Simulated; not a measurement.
## A defect in a wire: Nb wire along [110], 4 atoms a period, OH placed on top of one Nb

Aim: how much does this defect scatter, and at which energies?

Calculated with an electronic-structure code; DFT PBE, plane waves, PAW; relaxation of a wire's period, in the first sound run; inputs show where later runs differ.

## 1. Starting point

The cell holds 4 atoms: 4 Nb. Its edges and angles: a = 8.455 Å, b = 9.141 Å, c = 4.681 Å, α = 90.0°, β = 90.0°, γ = 90.0°. Vacuum lies along a and b. The structure's axis is c.

Structure file:

```cif
data_structure
_symmetry_space_group_name_H-M 'P 1'
_symmetry_Int_Tables_number 1
_cell_length_a 8.4550
_cell_length_b 9.1410
_cell_length_c 4.6810
_cell_angle_alpha 90.000
_cell_angle_beta 90.000
_cell_angle_gamma 90.000
_cell_volume 361.78
loop_
_atom_site_label
_atom_site_type_symbol
_atom_site_fract_x
_atom_site_fract_y
_atom_site_fract_z
_atom_site_occupancy
Nb1 Nb 0.40213 0.37195 0.00000 1
Nb2 Nb 0.59787 0.62800 0.00000 1
Nb3 Nb 0.40213 0.62800 0.50000 1
Nb4 Nb 0.59787 0.37195 0.50000 1
```

## 2. The relaxed wire

Band widths follow the bond lengths, so the wire is relaxed first. The atoms and the third cell vector are free; the box across stays fixed as vacuum. A Fermi-Dirac smearing is set since the result may be a metal. The pressure printed is a third of the stress's trace over the whole box, vacuum included; only the stress along the axis is relaxed.

The input, input.yaml:

```yaml
crystal:
  lattice:
    - [8.455, 0.0, 0.0]
    - [0.0, 9.141, 0.0]
    - [0.0, 0.0, 4.6810468915]
  atoms:
    - { symbol: Nb, position: [0.402128918, 0.371950552, 0.0] }
    - { symbol: Nb, position: [0.597871082, 0.627997314, 0.0] }
    - { symbol: Nb, position: [0.402128918, 0.627997314, 0.5] }
    - { symbol: Nb, position: [0.597871082, 0.371950552, 0.5] }
kpoints:
  mp_grid: { grid: [1, 1, 18] }
scf:
  occupations: { method: fermi_dirac, width: 0.05 }
hamiltonian:
  xc: pbe
relax:
  cell: { fix: [a, b, alpha, beta, gamma] }
  max_steps: 60
```

On the command line:

```sh
dft run input.yaml --threads 4 --pin off --max-ram 16384MiB --backend cpu --events-out ev --progress --plain --runs-dir out
```

Numbers of over 12 decimals in the logs are rounded to 6 here.

Output:

```text
Engine: dft, aarch64-unknown-linux-gnu
Pseudopotentials: kind: paw
Pseudopotential: Nb, paw, valence charge 13, recommended cutoff 420 eV (normal), Nb.paw
Functional definition: PBE
  parameter kappa = 0.804
  parameter beta = 0.066725
  exchange = pbe_x(kappa = kappa, mu = beta*pi^2/3)
  correlation = pbe_c(beta = beta)
Crystal: 4 atoms, lattice volume = 361.785 Å³
Basis set: ecut = 420 eV, 7049 PW (Γ), exchange–correlation on 120×128×64 points (8 copies of the dense FFT grid, shifted against one another)
Bands: 32, of which v1, the nominal top of the filled ones, is band 26 counted from 1 (25 counted from 0)
Symmetry: 8 space group operations
Space group: Pccm (ITA 49), of the structure as read, at distance tolerance 7.1e-5 Å
k-points: 10 of 18
Non-local potential: Nb, projectors of the file, l = 0: 3, l = 1: 2, l = 2: 2, l = 3: 1
PAW form: soft (Blöchl's): semilocal exchange-correlation on the pseudo side does not see the compensation charge
PAW one-centre angular grid: Nb, 590 points (default); XC on 64 Gauss nodes
Initial density: superposition of atomic densities (neutral atoms: chi_scale 0, normalization atom), corrected by the library's trained network
Initial wavefunctions: pseudopotential atomic-orbital guess
Functional: x = pbe(κ = 0.804, μ = 0.219515), c = pbe(β = 0.066725)
SCF iter   1: F=—  HF=-18196.588111 eV  |F-HF|=—  |Δ(HF+E_count)|=         —  Δρ=5.77e-3  dr2=2.18e-1  ethr=1.77e-3  ⟨swp⟩=6.4  Hψ=1316  notcnv=0
preconditioner: auto → LDOS  [metal: Δε(μ)=0.088 eV  Ē_g=1.842 eV  σ=0.050 eV  W_gap=0.41  n_scr=42 (ndim 8)  ℏωp=8.7 eV  f_vac=0.510  D(μ)=7.95/eV (n_scr^D=42)  β→1.0]
SCF iter   2: F=—  HF=-18196.573000 eV  |F-HF|=—  |Δ(HF+E_count)|=   1.51e-2  Δρ=2.85e-3  dr2=9.74e-2  ethr=4.19e-4  ⟨swp⟩=3.4  Hψ=592  notcnv=0
SCF iter   3: F=—  HF=-18196.566339 eV  |F-HF|=—  |Δ(HF+E_count)|=   6.66e-3  Δρ=8.65e-4  dr2=8.08e-3  ethr=1.87e-4  ⟨swp⟩=2.7  Hψ=490  notcnv=0
SCF iter   4: F=—  HF=-18196.566006 eV  |F-HF|=—  |Δ(HF+E_count)|=   3.33e-4  Δρ=2.34e-4  dr2=4.15e-4  ethr=1.55e-5  ⟨swp⟩=2.2  Hψ=464  notcnv=0
SCF iter   5: F=—  HF=-18196.566221 eV  |F-HF|=—  |Δ(HF+E_count)|=   2.16e-4  Δρ=7.59e-5  dr2=4.34e-5  ethr=7.99e-7  ⟨swp⟩=2.4  Hψ=478  notcnv=0
SCF iter   6: F=—  HF=-18196.566416 eV  |F-HF|=—  |Δ(HF+E_count)|=   1.95e-4  Δρ=2.94e-5  dr2=9.57e-6  ethr=8.35e-8  ⟨swp⟩=2.4  Hψ=575  notcnv=0
SCF iter   7: F=—  HF=-18196.566417 eV  |F-HF|=—  |Δ(HF+E_count)|=   5.50e-7  Δρ=1.06e-5  dr2=6.04e-7  ethr=1.84e-8  ⟨swp⟩=2.9  Hψ=643  notcnv=0
SCF iter   8: F=-18196.566417 eV  HF=-18196.566417 eV  |F-HF|=2.12e-9  |Δ(HF+E_count)|=   3.81e-7  Δρ=2.69e-6  dr2=5.22e-8  ethr=1.92e-10  ⟨swp⟩=5.6  Hψ=1265  notcnv=0
SCF 1 converged in 8 iterations: F = -18196.566417 eV  dr2 = 5.22e-8
  greatest PAW one-centre occupation: 0.998 electrons in one spin orbital (limit 2), on the Nb atom at site 3 (counted from 0), in its partial waves of l = 0
relax step   1: F+E_penalty+E_count = -18196.56641700 eV  Δ(F+E_penalty+E_count) = +0.000e0 eV  max|allowed force component| = 2.852e0 eV/Å  Δτ_max = 0.0000 Å  P = -5.309 GPa  Ω = 361.785 Å³  fix = [a, b, alpha, beta, gamma]  reactions: a -2.240, b -5.689 GPa  (8 SCF iters, dr2 threshold 1.00e-7 eV, accepted)
Crystal: 4 atoms, lattice volume = 352.372 Å³
Basis set: ecut = 420 eV, 6869 PW (Γ), exchange–correlation on 120×128×64 points (8 copies of the dense FFT grid, shifted against one another)
Initial density: handed on by an earlier stage of this run
Initial wavefunctions: those handed on with the density
SCF iter   1: F=—  HF=-18199.113405 eV  |F-HF|=—  |Δ(HF+E_count)|=         —  Δρ=1.74e-2  dr2=1.76e0  ethr=3.10e-3  ⟨swp⟩=9.2  Hψ=1551  notcnv=0
preconditioner: auto → LDOS  [metal: Δε(μ)=0.097 eV  Ē_g=2.406 eV  σ=0.050 eV  W_gap=0.44  n_scr=42 (ndim 8)  ℏωp=8.8 eV  f_vac=0.554  D(μ)=4.81/eV (n_scr^D=26)  β→1.0]
SCF iter   2: F=—  HF=-18198.945079 eV  |F-HF|=—  |Δ(HF+E_count)|=   1.68e-1  Δρ=1.03e-2  dr2=9.79e-1  ethr=3.10e-3  ⟨swp⟩=3.9  Hψ=748  notcnv=0
SCF iter   3: F=—  HF=-18198.843841 eV  |F-HF|=—  |Δ(HF+E_count)|=   1.01e-1  Δρ=2.87e-3  dr2=7.13e-2  ethr=1.88e-3  ⟨swp⟩=3.4  Hψ=585  notcnv=0
SCF iter   4: F=—  HF=-18198.836405 eV  |F-HF|=—  |Δ(HF+E_count)|=   7.44e-3  Δρ=7.70e-4  dr2=2.75e-3  ethr=1.37e-4  ⟨swp⟩=2.3  Hψ=556  notcnv=0
SCF iter   5: F=—  HF=-18198.837947 eV  |F-HF|=—  |Δ(HF+E_count)|=   1.54e-3  Δρ=2.25e-4  dr2=2.99e-4  ethr=5.29e-6  ⟨swp⟩=2.8  Hψ=638  notcnv=0
SCF iter   6: F=—  HF=-18198.838347 eV  |F-HF|=—  |Δ(HF+E_count)|=   4.01e-4  Δρ=9.40e-5  dr2=4.27e-5  ethr=5.76e-7  ⟨swp⟩=2.1  Hψ=542  notcnv=0
SCF iter   7: F=—  HF=-18198.838364 eV  |F-HF|=—  |Δ(HF+E_count)|=   1.66e-5  Δρ=2.73e-5  dr2=1.62e-6  ethr=8.21e-8  ⟨swp⟩=2.0  Hψ=540  notcnv=0
SCF iter   8: F=-18198.838371 eV  HF=-18198.838370 eV  |F-HF|=4.23e-7  |Δ(HF+E_count)|=   6.53e-6  Δρ=9.04e-6  dr2=1.69e-7  ethr=7.69e-10  ⟨swp⟩=5.9  Hψ=1241  notcnv=0
SCF 2 converged in 8 iterations: F = -18198.838371 eV  dr2 = 1.69e-7
relax step   2: F+E_penalty+E_count = -18198.83837061 eV  Δ(F+E_penalty+E_count) = -2.272e0 eV  max|allowed force component| = 1.626e0 eV/Å  Δτ_max = 0.1950 Å  P = -1.697 GPa  Ω = 352.372 Å³  energy of the carried Pulay correction = +3.238e-4 eV  fix = [a, b, alpha, beta, gamma]  reactions: a +0.719, b -2.765 GPa  (8 SCF iters, dr2 threshold 4.00e-7 eV, accepted)
Crystal: 4 atoms, lattice volume = 346.995 Å³
Basis set: ecut = 420 eV, 6793 PW (Γ), exchange–correlation on 120×128×64 points (8 copies of the dense FFT grid, shifted against one another)
iter 1 solved again at ethr=1.19e-3 eV; its pass at ethr=3.10e-3 eV (dr2=6.20e-1 eV) is discarded
SCF iter   1: F=—  HF=-18199.458877 eV  |F-HF|=—  |Δ(HF+E_count)|=         —  Δρ=1.51e-2  dr2=6.41e-1  ethr=1.19e-3  ⟨swp⟩=1.3  Hψ=1952  notcnv=0
preconditioner: auto → LDOS  [metal: Δε(μ)=0.076 eV  Ē_g=2.566 eV  σ=0.050 eV  W_gap=0.34  n_scr=42 (ndim 8)  ℏωp=8.9 eV  f_vac=0.563  D(μ)=6.06/eV (n_scr^D=38)  β→1.0]
SCF iter   2: F=—  HF=-18199.419294 eV  |F-HF|=—  |Δ(HF+E_count)|=   3.96e-2  Δρ=4.95e-3  dr2=1.68e-1  ethr=1.19e-3  ⟨swp⟩=3.6  Hψ=554  notcnv=0
SCF iter   3: F=—  HF=-18199.422445 eV  |F-HF|=—  |Δ(HF+E_count)|=   3.15e-3  Δρ=1.95e-3  dr2=3.72e-2  ethr=3.23e-4  ⟨swp⟩=3.5  Hψ=609  notcnv=0
SCF iter   4: F=—  HF=-18199.418921 eV  |F-HF|=—  |Δ(HF+E_count)|=   3.52e-3  Δρ=7.24e-4  dr2=2.25e-3  ethr=7.15e-5  ⟨swp⟩=2.2  Hψ=502  notcnv=0
SCF iter   5: F=—  HF=-18199.419071 eV  |F-HF|=—  |Δ(HF+E_count)|=   1.50e-4  Δρ=1.63e-4  dr2=1.38e-4  ethr=4.33e-6  ⟨swp⟩=2.6  Hψ=560  notcnv=0
[...]
[... from here on, the SCF cycles and remarks between the steps are left out ...]
relax step   4: F+E_penalty+E_count = -18199.67384907 eV  Δ(F+E_penalty+E_count) = -2.545e-1 eV  max|allowed force component| = 3.495e-1 eV/Å  Δτ_max = 0.0736 Å  P = -1.121 GPa  Ω = 333.646 Å³  energy of the carried Pulay correction = +9.941e-4 eV  fix = [a, b, alpha, beta, gamma]  reactions: a -0.454, b -0.079 GPa  (7 SCF iters, dr2 threshold 4.00e-7 eV, accepted)
relax step   5: F+E_penalty+E_count = -18199.93842103 eV  Δ(F+E_penalty+E_count) = -2.646e-1 eV  max|allowed force component| = 4.055e-2 eV/Å  Δτ_max = 0.0362 Å  P = -0.664 GPa  Ω = 316.433 Å³  energy of the carried Pulay correction = +1.643e-3 eV  fix = [a, b, alpha, beta, gamma]  reactions: a +0.335, b +0.220 GPa  (7 SCF iters, dr2 threshold 4.00e-7 eV, accepted)
relax step   6: F+E_penalty+E_count = -18200.35020485 eV  Δ(F+E_penalty+E_count) = -4.118e-1 eV  max|allowed force component| = 3.767e-1 eV/Å  Δτ_max = 0.0545 Å  P = -0.933 GPa  Ω = 298.344 Å³  energy of the carried Pulay correction = +2.362e-3 eV  fix = [a, b, alpha, beta, gamma]  reactions: a +1.071, b +0.840 GPa  (8 SCF iters, dr2 threshold 4.00e-7 eV, accepted)
relax step   7: F+E_penalty+E_count = -18201.14848059 eV  Δ(F+E_penalty+E_count) = -7.983e-1 eV  max|allowed force component| = 3.291e-1 eV/Å  Δτ_max = 0.0576 Å  P = -1.551 GPa  Ω = 280.254 Å³  energy of the carried Pulay correction = +3.121e-3 eV  fix = [a, b, alpha, beta, gamma]  reactions: a +0.846, b +0.665 GPa  (9 SCF iters, dr2 threshold 4.00e-7 eV, accepted)
relax step   8: F+E_penalty+E_count = -18201.81370561 eV  Δ(F+E_penalty+E_count) = -6.652e-1 eV  max|allowed force component| = 2.131e-1 eV/Å  Δτ_max = 0.0437 Å  P = -1.137 GPa  Ω = 262.608 Å³  energy of the carried Pulay correction = +3.904e-3 eV  fix = [a, b, alpha, beta, gamma]  reactions: a +0.560, b +0.525 GPa  (8 SCF iters, dr2 threshold 4.00e-7 eV, accepted)
relax step   9: F+E_penalty+E_count = -18202.13794635 eV  Δ(F+E_penalty+E_count) = -3.242e-1 eV  max|allowed force component| = 4.349e-2 eV/Å  Δτ_max = 0.0444 Å  P = +0.010 GPa  Ω = 244.992 Å³  energy of the carried Pulay correction = +4.731e-3 eV  fix = [a, b, alpha, beta, gamma]  reactions: a +0.031, b +0.242 GPa  (7 SCF iters, dr2 threshold 4.00e-7 eV, accepted)
relax step  10: F+E_penalty+E_count = -18202.13915770 eV  Δ(F+E_penalty+E_count) = -1.211e-3 eV  max|allowed force component| = 9.490e-3 eV/Å  Δτ_max = 0.0069 Å  P = +0.133 GPa  Ω = 244.168 Å³  energy of the carried Pulay correction = +4.771e-3 eV  fix = [a, b, alpha, beta, gamma]  reactions: a +0.184, b +0.164 GPa  (6 SCF iters, dr2 threshold 1.49e-7 eV, accepted)
relax step  11: F+E_penalty+E_count = -18202.13917699 eV  Δ(F+E_penalty+E_count) = -1.929e-5 eV  max|allowed force component| = 2.259e-4 eV/Å  Δτ_max = 0.0005 Å  P = +0.105 GPa  Ω = 244.282 Å³  energy of the carried Pulay correction = +4.766e-3 eV  fix = [a, b, alpha, beta, gamma]  reactions: a +0.158, b +0.154 GPa  (6 SCF iters, dr2 threshold 6.33e-9 eV, accepted)
Basis set: ecut = 420 eV, 4773 PW (Γ), exchange–correlation on 120×128×48 points (8 copies of the dense FFT grid, shifted against one another)
Initial wavefunctions: pseudopotential atomic-orbital guess (no wavefunctions were taken with the density)
iter 1 solved again at ethr=1.40e-7 eV; its pass at ethr=3.10e-3 eV (dr2=7.29e-5 eV) is discarded
SCF iter   1: F=—  HF=-18202.137231 eV  |F-HF|=—  |Δ(HF+E_count)|=         —  Δρ=1.51e-4  dr2=6.25e-6  ethr=1.40e-7  ⟨swp⟩=4.4  Hψ=2395  notcnv=0
SCF iter   2: F=—  HF=-18202.137249 eV  |F-HF|=—  |Δ(HF+E_count)|=   1.79e-5  Δρ=1.68e-5  dr2=3.43e-7  ethr=1.20e-8  ⟨swp⟩=2.0  Hψ=580  notcnv=0
SCF iter   3: F=—  HF=-18202.137353 eV  |F-HF|=—  |Δ(HF+E_count)|=   1.04e-4  Δρ=5.63e-6  dr2=9.53e-8  ethr=6.60e-10  ⟨swp⟩=2.2  Hψ=585  notcnv=0
SCF iter   4: F=—  HF=-18202.137353 eV  |F-HF|=—  |Δ(HF+E_count)|=   3.02e-8  Δρ=1.31e-6  dr2=1.56e-8  ethr=1.83e-10  ⟨swp⟩=2.6  Hψ=656  notcnv=0
SCF iter   5: F=—  HF=-18202.137353 eV  |F-HF|=—  |Δ(HF+E_count)|=   3.06e-9  Δρ=3.01e-7  dr2=3.84e-10  ethr=3.01e-11  ⟨swp⟩=2.5  Hψ=558  notcnv=0
SCF iter   6: F=—  HF=-18202.137353 eV  |F-HF|=—  |Δ(HF+E_count)|=  3.64e-12  Δρ=1.12e-7  dr2=5.51e-11  ethr=1.00e-12  ⟨swp⟩=5.3  Hψ=1214  notcnv=0
SCF iter   7: F=-18202.137353 eV  HF=-18202.137353 eV  |F-HF|=7.28e-12  |Δ(HF+E_count)|=  7.28e-12  Δρ=2.18e-8  dr2=2.14e-12  ethr=1.00e-12  ⟨swp⟩=5.0  Hψ=1019  notcnv=0
SCF 12 converged in 7 iterations: F = -18202.137353 eV  dr2 = 2.14e-12
relax step  12: F+E_penalty+E_count = -18202.13735280 eV  Δ(F+E_penalty+E_count) = +1.824e-3 eV  max|allowed force component| = 5.890e-4 eV/Å  Δτ_max = 0.0000 Å  P = +0.103 GPa  Ω = 244.282 Å³  fix = [a, b, alpha, beta, gamma]  reactions: a +0.158, b +0.154 GPa  stress off target by 4.00e-3 GPa on what of the cell is left free  SCF on the basis re-selected at this cell (its energy is not comparable with the rows above)  (7 SCF iters)
basis re-selected at this cell: Δ(F+E_penalty+E_count) = +1.824e-3 eV, ΔP = -0.002 GPa vs the last step (what re-selecting the basis moved, of the pressure what is left beyond the Pulay correction that the steps carried, after the strain that the cell walked since its last selection, with what the two solves' SCF thresholds leave and, on support functions, any second-order correction that the steps lacked; it is no measure of the basis error at this ecutwfc). The dense FFT grid was sized anew with the basis: this SCF ran on 60×64×24 points, the steps before it on 60×64×32, so part of this shift can come from that change (see relax.cell in the input reference). [rest of the remark cut]
SCF converged after 7 iterations
Free energy (F): -18202.137353 eV
Harris-Foulkes:  -18202.137353 eV  (|F-HF|=7.28e-12)
Internal energy: -18202.115669 eV  (E = F + TS)
E sigma→0 (E₀):  -18202.126511 eV
Entropy (-TS):   -0.021684 eV (-5.421 meV/atom)
Fermi energy:    3.342127 eV
--- Per-component energies (eV) ---
  E_band       = -1037.718306
  E_kinetic    = 1579.101851
  E_local      = -12369.917391  (includes V_loc(G=0)·N_el)
  E_nonlocal   = 489.658362
  E_hartree    = 5271.358725
  E_xc         = -696.926586
  E_vxc        = -844.568747  (∫ρ·V_xc dr)
  E_paw        = -12296.496403  (= ΣΔE_a)
  E_vpaw       = -434.709997  (= ΣTr[D̂ρ^β])
  E_aug_tail   = 0.000027  (compensation charges beyond the density's cutoff)
  E_ewald      = -178.894255
  E_smearing   = -0.021684  (= −TS)
  E_closure    = 0.000000  (closes the sum)
  Σ components = -18202.137353   (vs F -18202.137353, Δ=0.00e0)
--- Forces (eV/Å), atoms counted from 1 ---
  atom   1  Nb    -0.00058899    -0.00042105    -0.00000000
  atom   2  Nb     0.00058899     0.00042105     0.00000000
  atom   3  Nb    -0.00058899     0.00042105    -0.00000000
  atom   4  Nb     0.00058899    -0.00042105     0.00000000
  max |Σ_I F_I| component: 1.08e-19 eV/Å
--- Stress (GPa, compression-positive) ---
        0.158430      -0.000000       0.000000
       -0.000000       0.154199       0.000000
        0.000000       0.000000      -0.003999
  P = ⅓ Tr σ = 0.1029 GPa (1.029 kbar)
--- Relaxed structure (11 steps of the walk, 11 accepted, 1 SCFs on fresh bases) ---
  F+E_penalty+E_count = -18202.13735280 eV   max|allowed force component| = 5.890e-4 eV/Å   (the final SCF, on the basis selected at the relaxed cell)
  cell:  # Å, volume = 244.2819 Å³
    - [8.455, 0, 0]
    - [0, 9.141, 0]
    - [0, 0, 3.160705]
  atoms:
    - { symbol: Nb, position: [0.375785, 0.385170, 2.6413932325184262e-18] }
    - { symbol: Nb, position: [0.624215, 0.614778, -2.6413932325184262e-18] }
    - { symbol: Nb, position: [0.375785, 0.614778, 0.5] }
    - { symbol: Nb, position: [0.624215, 0.385170, 0.5] }
```

The job ended after 17 s (4 threads of Arm Neoverse V2, shared host; peak memory 0.66 GiB; 64 s of CPU time).

The steps of the relaxation:

```
step  energy less that of the first step (eV)  largest force component (eV/Å)  pressure (GPa)  volume (Å³)
   1                                   0.0000                          2.8520           -5.31       361.78
   2                                  -2.2720                          1.6258           -1.70       352.37
   3                                  -2.8529                          0.8787            0.26       347.00
   4                                  -3.1074                          0.3495           -1.12       333.65
   5                                  -3.3720                          0.0405           -0.66       316.43
   6                                  -3.7838                          0.3767           -0.93       298.34
   7                                  -4.5821                          0.3291           -1.55       280.25
   8                                  -5.2473                          0.2131           -1.14       262.61
   9                                  -5.5715                          0.0435            0.01       244.99
  10                                  -5.5727                          0.0095            0.13       244.17
  11                                  -5.5728                          0.0002            0.10       244.28
 12*                                  -5.5709                          0.0006            0.10       244.28
```

Relaxation steps marked * repeat the geometry before them on a plane-wave basis chosen anew for their cell, so energy and pressure can jump there.

The run keeps the 8 symmetry operations that it works with, so distortions that break them were not tested.

```
cell as run  before  after   change
      c (Å)   4.681  3.161  -32.5 %
```

The atoms that moved most (Å, along periodic axes as changes of fractional coordinates times the final cell, across vacuum about the mean position):

```
atom      dx      dy     dz  length
 Nb1  -0.223   0.121  0.000   0.253
 Nb2   0.223  -0.121  0.000   0.253
 Nb3  -0.223  -0.121  0.000   0.253
 Nb4   0.223   0.121  0.000   0.253
```

Final coordinates:

```cif
data_structure
_symmetry_space_group_name_H-M 'P 1'
_symmetry_Int_Tables_number 1
_cell_length_a 8.4550
_cell_length_b 9.1410
_cell_length_c 3.1607
_cell_angle_alpha 90.000
_cell_angle_beta 90.000
_cell_angle_gamma 90.000
_cell_volume 244.28
loop_
_atom_site_label
_atom_site_type_symbol
_atom_site_fract_x
_atom_site_fract_y
_atom_site_fract_z
_atom_site_occupancy
Nb1 Nb 0.37578 0.38517 0.00000 1
Nb2 Nb 0.62422 0.61478 0.00000 1
Nb3 Nb 0.37578 0.61478 0.50000 1
Nb4 Nb 0.62422 0.38517 0.50000 1
```

Numbers from this step:

```yaml
energy_at_zero_smearing: -18202.1265 eV
cell_length_along_the_wire: 3.161 Å
```

The cell's length comes to 3.161 Å with spin left out. That is -32 % against the start, more than a small adjustment. 4 contacts a cell pass between under 1.1 and over 1.27 times the sum of covalent radii, so the wire has rearranged from the shape that names it.

[end of part 1 of 4]

[Logs are printed without paths, hosts, clocks, repeated set-up lines and the standing remarks that a program may print on its own settings, such as how far it seeks lower states.]

[Hosts, paths, dates, database ids (printed as entryN), source tags and the programs' standing remarks are cut or masked in the printed files.]
